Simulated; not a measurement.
**ThSi₂Rh₂: Hubbard U by linear response, PBE +U (Th: self-consistent) (computed with an electronic-structure code, plane waves, PAW)**

Run with:

```bash
dft run input.yaml --threads 8 --pin off --max-ram 12288MiB --backend cpu --events-out ev --progress --plain --runs-dir out
```

The input:

```yaml
crystal:
  lattice:
    - [-2.0398129197, 2.0398129197, 5.0320407336]
    - [2.0398129197, -2.0398129197, 5.0320407336]
    - [2.0398129197, 2.0398129197, -5.0320407336]
  atoms:
    - { symbol: Th, position: [0.0, 0.0, 0.0] }
    - { symbol: Rh, position: [0.75, 0.25, 0.5] }
    - { symbol: Rh, position: [0.25, 0.75, 0.5] }
    - { symbol: Si, position: [0.3794428876, 0.3794428876, 0.0] }
    - { symbol: Si, position: [0.6205571124, 0.6205571124, 0.0] }
basis:
  ecutwfc: 420
  ecutrho_ratio: 4
kpoints:
  mp_grid: { grid: [8, 8, 8] }
hamiltonian:
  xc: pbe
  hubbard:
    sites: [{ species: Th, l: f, u_eff: self-consistent }]
    lr: { qmesh: [2, 2, 2], max_cycles: 8 }
scf:
  occupations: { method: gaussian, width: 0.05 }
output:
  forces: true
  stress: true
  eigenvalues: true
  populations: true
  hubbard: { sites: [{ species: Th, l: f }] }
  dos: { projected: true, de: 0.02 }
  write_density: true
  write_potential: true
  elf: true
  volumetric_format: npy
```

What does this run give?

Hubbard U for Th (atom 1) = 1.86 eV from χ0 = -0.17 and χ = -0.129 eV⁻¹; gap on the mesh zero (metallic on this mesh); pressure 5.9 GPa.

Output (shortened):

```
Th: projections on atomic orbitals take those of the free atom [Xe 4f14 5d10] 5f0 6s2 6p6 6d2 7s2, of charge +0.00 (hamiltonian.pseudopotentials.projection_atoms); the dataset's partial waves leave at most 9.8e-5 of an orbital's norm unspanned inside its sphere
Rh: projections on atomic orbitals take those of the free atom [Ar 3d10] 4s2 4p6 4d8 5s1, of charge +0.00 (hamiltonian.pseudopotentials.projection_atoms); the dataset's partial waves leave at most 8.9e-6 of an orbital's norm unspanned inside its sphere
[…]
LR-U cycle 1: input U_eff = [0.000] eV
LR-U cycle 1: largest |computed − input| of the U and V asked for = 2.0576 eV
LR-U cycle 2: input U_eff = [2.058] eV
LR-U cycle 2: largest |computed − input| of the U and V asked for = 0.2195 eV
LR-U cycle 3: input U_eff = [1.838] eV
LR-U cycle 3: largest |computed − input| of the U and V asked for = 0.0245 eV
LR-U cycle 4: input U_eff = [1.863] eV
LR-U cycle 4: largest |computed − input| of the U and V asked for = 0.0027 eV
LR-U result after 4 cycle(s), on the 2×2×2 q mesh at shift [0, 0, 0]:
[…]
Internal energy: -27316.043619 eV  (E = F + TS)
E sigma→0 (E₀):  -27316.045618 eV
Entropy (-TS):   -0.003996 eV (-0.799 meV/atom)
Fermi energy:    17.118903 eV
--- Forces (eV/Å), atoms counted from 1 ---
  atom   1  Th     0.00000000     0.00000000     0.00000000
  atom   2  Rh     0.00000000     0.00000000     0.00000000
  atom   3  Rh     0.00000000     0.00000000     0.00000000
  atom   4  Si     0.00000000     0.00000000    -0.04749724
  atom   5  Si     0.00000000     0.00000000     0.04749724
--- Stress (GPa, compression-positive) ---
        5.834401       0.000000      -0.000000
        0.000000       5.834401      -0.000000
        0.000000       0.000000       5.975414
  P = ⅓ Tr σ = 5.8814 GPa (58.814 kbar)
--- Löwdin populations: 5 sites ---
  site symbol       q [e]
     0     Th     11.9236
     1     Rh     16.8110
     2     Rh     16.8110
     3     Si      4.0397
     4     Si      4.0397
  spilling = 0.006945 (of n_electrons = 54.000000)
--- Occupation matrices: 1 shell (run DFT+U table (all-electron-ortho-atomic); ε = 9.98e-5) ---
  Th0 f_5F: site group D4h (4/mmm)
  Th0 f_5F -      Tr n = 0.2172  λ = 0.023 0.023 0.026 0.027 0.037 0.037 0.044  [2× x(x2-3y2) 0.41 Eu(1.00) | xyz 1.00 B1u(1.00) | z3 1.00 A2u(1.00) | 2× xz2 0.41 Eu(1.00) | z(x2-y2) 1.00 B2u(1.00)]
  Tr n, λ and their labels are of the run-group-symmetrised matrices; stabiliser: 32 of 32 elements of G0×{1,Θ} (closed), max defect 1.1e-16 at τ = 2.1e-5
```

Time: 2.1 min on 8 threads of Arm Neoverse V2 (shared host), peak memory 1.3 GiB.

Caveats: U wasn't tested against a finer q mesh; a shell that carries U holds about half an electron or less, so its U is sensitive to the projectors and mainly moves empty levels; filled bands differ between k-points; spin–orbit coupling is left out; stress loosely converged; the cell was built from a structure type's sites at the measured volume.
